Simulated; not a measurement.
## CO₃, all-electron reference calculation

System: generated CO₃ built from a cell of pyramidal units and then distorted, one atom being moved towards a neighbour.

All-electron LAPW; functional PBE; scalar-relativistic, point nuclei. k-points 2×2×2 (half-step shift), Fermi–Dirac smearing of 0.15 eV. The mesh is coarse, so the numbers hold for this sampling and aren't converged over the zone. In metals such a mesh can move stress, forces and moments by their own size. Spin-restricted. Holes or spare electrons on the non-metal atoms can carry spin, which this run forbids. Labels count atoms in the order given.

```
CELL_PARAMETERS angstrom
3.34399 -0.00061 0.12489
-0.00061 3.54220 0.07926
0.12489 0.07926 3.30883
ATOMIC_POSITIONS crystal
C 0.53166 0.13709 0.94042
O 0.73653 0.33491 0.12328
O 0.78456 0.90136 0.63328
O 0.26496 0.38032 0.65644
```

```json
{"atom": "C1", "Fx (eV/Å)": "1.714", "Fy (eV/Å)": "1.477", "Fz (eV/Å)": "-7.824"}
{"atom": "O2", "Fx (eV/Å)": "-0.479", "Fy (eV/Å)": "-0.013", "Fz (eV/Å)": "1.427"}
{"atom": "O3", "Fx (eV/Å)": "-2.872", "Fy (eV/Å)": "1.399", "Fz (eV/Å)": "3.575"}
{"atom": "O4", "Fx (eV/Å)": "1.637", "Fy (eV/Å)": "-2.863", "Fz (eV/Å)": "2.822"}
```

Stress tensor (GPa, compression positive):
```
-6.58  9.55  5.64
 9.55 -8.53  1.76
 5.64  1.76  3.22
```

* All-electron free energy E − TS (its zero hangs on the relativistic scheme and nucleus): -7172.194 eV
* Pressure: -3.96 GPa
* Largest force: 8.145 eV/Å

## All-electron DFT: CO

Cell: model CO in a small cell holding one bonded unit, strained and with atoms displaced.

All-electron LAPW; functional PBE; scalar relativity, no spin–orbit coupling, Dirac core shells, point nuclei. Brillouin zone: 2×2×2 (shift 0.5, 0.5, 0.5 mesh steps), Fermi–Dirac smearing of 0.15 eV; a denser mesh would shift the values. For a metal, stress, forces and moments on so few k-points can be far from the converged ones. No spin polarisation. Holes or spare electrons on the non-metal atoms can carry spin, which this run forbids.

Lattice in Å, fractional positions:
```yaml
crystal:
  lattice:
    - [-1.85353, 1.87501, 1.98412]
    - [1.78791, -1.86878, 1.91227]
    - [1.88441, 1.89966, -1.97789]
  atoms:
    - { symbol: C, position: [0.93702, 0.47218, 0.69404] }
    - { symbol: O, position: [0.04335, 0.24170, 0.45865] }
```

(1) Give the forces on the atoms and the pressure.

CO3: forces and stress of a distorted cell

This is CO3 placed on the sites of the ReO3 structure (a generated, not necessarily known, phase), then sheared and rattled, one atom being moved towards a neighbour.

LAPW, all electrons; functional PBE; scalar relativity, no spin–orbit coupling, point nucleus. Sampling: 3×3×3 Γ-centred mesh with 0.15 eV Fermi–Dirac smearing (a coarse mesh, not converged over the zone). For a metal, stress, forces and moments on so few k-points can be far from the converged ones. The run is spin-unpolarised. Holes or spare electrons on the non-metal atoms can carry spin, which this run forbids.

```
C O
1.0
     3.12642    0.00452    0.09696
     0.00452    3.22137   -0.06479
     0.09696   -0.06479    3.10630
C O
1 3
Direct
  0.97364 0.15350 0.24487
  0.48119 0.15454 0.28759
  0.92677 0.64817 0.22099
  0.00252 0.09851 0.71638
```

(2) Predict the output of the run.

## All-electron DFT: CO

System: CO placed on the sites of the zinc-blende structure (a generated, not necessarily known, phase), then sheared and rattled, one atom being moved towards a neighbour.

Same method, mesh 3×3×3, Γ-centred. No spin polarisation. Holes or spare electrons on the non-metal atoms can carry spin, which this run forbids.

Extended XYZ with forces in eV/Å (pressure in GPa):

```xyz
2
Lattice="-2.2122 0.0020 2.1761 -0.0512 2.1153 2.1269 -2.2442 2.1965 -0.0300" Properties=species:S:1:pos:R:3:forces:R:3 pbc="T T T" pressure=8.53
O    -3.8814    2.3693    2.1080   -4.9348   -4.6713   -4.1323
C    -4.6909    3.7770    3.5416    4.9348    4.6713    4.1323
```

Stress tensor (GPa, compression positive):
```
  6.00 -18.44 -20.80
-18.44   9.67 -18.90
-20.80 -18.90   9.93
```

## Answers

(1) 
```
atom  Fx (eV/Å)  Fy (eV/Å)  Fz (eV/Å)
  C1      4.775     -0.708     -0.968
  O2     -4.775      0.708      0.968
```

Stress tensor (GPa, compression positive):
```
46.42 -6.19 -8.21
-6.19  8.48  3.48
-8.21  3.48  9.38
```

```json
{
  "Pressure": "21.43 GPa",
  "Largest force": "4.924 eV/Å"
}
```

(2) 
Forces (eV/Å): C1 (-0.354, 1.217, 0.815); O2 (0.248, 0.183, -0.882); O3 (0.373, -1.474, -0.460); O4 (-0.267, 0.075, 0.526).

Stress (GPa; xx, yy, zz, yz, xz, xy; compression positive): 15.81, 5.18, 15.10, 2.60, -6.83, 2.03.

```yaml
All-electron_E_−_TS_for_this_scheme: -7168.947 eV
Pressure: 12.03 GPa
Largest_force: 1.589 eV/Å
```
